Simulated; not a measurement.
## What a trial cell of In₂SiS₅ relaxes into

All numbers below come from an electronic-structure code, DFT PBE, scalar-relativistic, plane waves, PAW. Cutoff 420 eV, Gaussian smearing, Γ-centred meshes. Cell and atoms relax first on a coarse mesh, the cell is then made exact in the group found at 0.06 to 0.08 Å, and last on a converged mesh; the steps can't lower the symmetry of their start. No spin polarisation.

This trial cell of In₂SiS₅ was written down by chemical analogy (P-3m1, No. 164). Its size is a guess.

```cif
data_structure
_symmetry_space_group_name_H-M 'P 1'
_symmetry_Int_Tables_number 1
_cell_length_a 3.7500
_cell_length_b 3.7500
_cell_length_c 14.4000
_cell_angle_alpha 90.000
_cell_angle_beta 90.000
_cell_angle_gamma 120.000
_cell_volume 175.37
loop_
_atom_site_label
_atom_site_type_symbol
_atom_site_fract_x
_atom_site_fract_y
_atom_site_fract_z
_atom_site_occupancy
In1 In 0.33333 0.66667 0.39600 1
In2 In 0.66667 0.33333 0.60400 1
Si1 Si 0.00000 0.00000 0.00000 1
S1 S 0.66667 0.33333 0.91300 1
S2 S 0.33333 0.66667 0.08700 1
S3 S 0.66667 0.33333 0.30600 1
S4 S 0.33333 0.66667 0.69400 1
S5 S 0.00000 0.00000 0.50000 1
```

The zero of energy is the elements' standard structures at the same level; no fitted shifts are applied.

Problem. What does it relax into?

Solution. The symmetry stays P-3m1 (No. 164). The volume per atom grows by 11.8 %, from 21.9 to 24.5 Å³. The shortest distance goes from 2.50 Å (Si–S) to 2.44 Å (Si–S). The ratio c/a of the conventional cell changes by a factor of 1.23. Conventional cell: a = 3.636 Å, c = 17.125 Å. In has 3 S at 2.49 Å and 3 S at 2.79 Å; around Si lie 6 S at 2.44 Å; around S on a site of symmetry 3m lie 3 Si at 2.44 Å; around S on a second site of symmetry 3m lie 3 In at 2.49 Å; around S on a site of symmetry -3m lie 6 In at 2.79 Å.

Space group P-3m1 (No. 164). a = 3.636 Å, b = 3.636 Å, c = 17.125 Å, α = 90.00°, β = 90.00°, γ = 120.00°
```
atom  site  symmetry       x       y       z
  In    2d       3m. 0.3333  0.6667  0.3927
  Si    1a      -3m. 0.0000  0.0000  0.0000
   S    2d       3m. 0.6667  0.3333  0.9279
   S    2d       3m. 0.6667  0.3333  0.3142
   S    1b      -3m. 0.0000  0.0000  0.5000
```

Problem. How does it come out in energy, and is it a metal?

Solution.

- Formation energy: −0.418 eV/atom
- Gap on the 12×12×2 mesh of the 8-atom cell: 0.69 eV

The last run used Gaussian smearing of 0.02 eV. No dispersion correction is applied, so the spacing and binding between layers, chains or molecules are poorly described. Kohn–Sham gaps at this level usually fall short of measured ones. The reference form of S is held partly by dispersion forces, which this level lacks. A structure relaxed within its symmetry needn't be a true minimum. Another cell of the same search, in C2, lies 139 meV/atom lower, so this cell isn't the stable form at this level.

Timing: 3 of the runs behind this (PBE cell relaxation; inputs of 8 atoms) took 17 s to 5.8 min of wall time each, on one thread of Arm Neoverse V1. Launch command: `dft run input.yaml --threads 1 --pin off --max-ram 2560MiB --backend cpu --events-out ev --progress --plain --runs-dir out`. The hosts were shared, and the program was a development build.
